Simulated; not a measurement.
Free-standing sheet of GaSb (a trial structure of the honeycomb type), cell area 16.381 Å²:

```
CELL_PARAMETERS angstrom
4.34915 0.00000 0.00000
-2.17458 3.76647 0.00000
0.00000 0.00000 28.00000
ATOMIC_POSITIONS crystal
Ga 0.33333 0.66667 0.51258
Sb 0.66667 0.33333 0.48742
```

Method: DFT PBE+D3(BJ), scalar-relativistic, plane waves, PAW. Plane waves to 420 eV, a k mesh through Γ of 12×12×1 on the computed 2-atom cell and Gaussian smearing (0.01 eV); no spin polarisation. The sheet is isolated along c (Coulomb cut-off).

In an external field along +c, atoms held, its energy changes by -15.598 meV a cell at +0.2 V/Å and by 2.906 meV at −0.2 V/Å.

Task: What dipole and polarisability along c does the sheet have?

Result: ΔE = −pF − αF²/2. The odd part gives p = −[ΔE(+F) − ΔE(−F)]/(2F) = 0.0463 e·Å a cell (0.222 D; the two faces differ). The even part gives α = −[ΔE(+F) + ΔE(−F)]/F² = 0.3173 e·Å²/V.

Task: What thickness does that polarisability stand for?

Result: α/(ε0·A) = 0.3173 × 180.95/16.381 = 3.51 Å. For a slab of thickness t and dielectric constant ε this equals t(1 − 1/ε), so it is the thickness over which the sheet would screen the field wholly.

Task: Predict the energy change at +0.35 V/Å.

Result: −p·0.35 − α·0.35²/2 = -35.63 meV; the calculation gives -35.62 meV, so the response is still linear.

Spin-orbit coupling is left out, which matters for the bands of heavy elements.

Cost: 4 runs of about 2.1 core-minutes in all, on Intel Xeon 6975P-C (Granite Rapids), AMD EPYC 7R43 (Zen 3) (shared hosts).